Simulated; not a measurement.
Level of theory: DFT PBE, scalar-relativistic, plane waves, PAW. All cells share a 420 eV cutoff and Γ-centred k meshes spaced at most about 0.3 Å⁻¹ (about 0.25 or finer for metals, 2π included). No spin polarisation.

Energies over the elements count from the elements' standard structures at the same level, with no fitted energy shifts.

Temperature and zero-point effects are left out. Larger cells and other orderings weren't all tried, so the list isn't exhaustive. These runs have no spin–orbit coupling, which can matter for Bi. Kohn–Sham gaps at this level usually fall short of measured ones. The missing spin–orbit coupling can work the other way here.

A search for Ba₃Bi₂ gave 7 distinct relaxed structures. Coordination counts all near atoms (those within 1.25 times the shortest distance at each site; a plus sign parts nearer from farther groups; a slash parts the counts of unlike sites). Cells relaxed within their symmetry can be saddle points.

Task: Which structure of Ba₃Bi₂ came out lowest?

Result: The one with space group P-3m1 (No. 164), reached from: random cell. It has a = 6.016 Å, c = 7.559 Å, 47.4 Å³/atom, a gap of 0.30 eV on the mesh. Ba on a site of symmetry 3m is surrounded by 4 Bi at 3.55–3.65 Å, 1 Bi at 3.91 Å, 3 Ba at 4.17 Å and 3 Ba at 4.54 Å; Ba on a site of symmetry -3m is surrounded by 6 Bi at 3.82 Å and 6 Ba at 4.17 Å; around Bi lie 8 Ba at 3.55–3.91 Å. Its energy over the elements is −0.936 eV/atom. It lies below the elements, which doesn't yet make it stable against other compounds or structures. An observed structure of this formula, if there is one, may be missing.

```
Ba Bi
1.0
     6.01558    0.00000    0.00000
    -3.00779    5.20964    0.00000
     0.00000    0.00000    7.55920
Ba Bi
3 2
Direct
  0.33333 0.66667 0.80649
  0.66667 0.33333 0.19351
  0.00000 0.00000 0.50000
  0.33333 0.66667 0.28910
  0.66667 0.33333 0.71090
```

Task: How much higher is the R32 structure with 55.8 Å³/atom and coordination Ba 4+4, Bi 6 (reached from: Ni3Se2 type (R32))?

Result: 143 meV/atom. Its gap on the mesh is 0.36 eV.

Task: How much higher is the Immm structure with 43.8 Å³/atom and coordination Ba 4+4/9, Bi 9 (reached from: random cell)?

Result: 123 meV/atom. It has no gap on its mesh.

Some candidate types were left out of the draw beforehand, so a known form may be missing.
